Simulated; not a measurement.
Relaxed free-standing sheet of Nb₂CS₂ (a trial structure of the M2XT2 hcp type):

```
CELL_PARAMETERS angstrom
3.20594 0.00000 0.00000
-1.60297 2.77643 0.00000
0.00000 0.00000 36.06217
ATOMIC_POSITIONS crystal
Nb 0.33333 0.66667 0.50568
Nb 0.66667 0.33333 0.43714
C 0.00000 0.00000 0.47141
S 0.00000 0.00000 0.55176
S 0.00000 0.00000 0.39106
```

All numbers below come from DFT PBE+D3(BJ), scalar-relativistic, plane waves, PAW. Plane waves to 420 eV, a k mesh through Γ of 12×12×1 on the computed 5-atom cell and Gaussian smearing (0.10 eV); no spin polarisation. No periodic images along c.

* Band gap on the sampled k points: none (metal or semimetal)
* Work function: 5.85 eV
* Bader charges (e): Nb1 1.63, Nb2 1.63, C3 -1.75, S4 -0.75, S5 -0.75

Cost: the PBE+D3(BJ) single point behind this (5 atoms in its input) took 78 s on one thread (processor not recorded). The program was a development build.
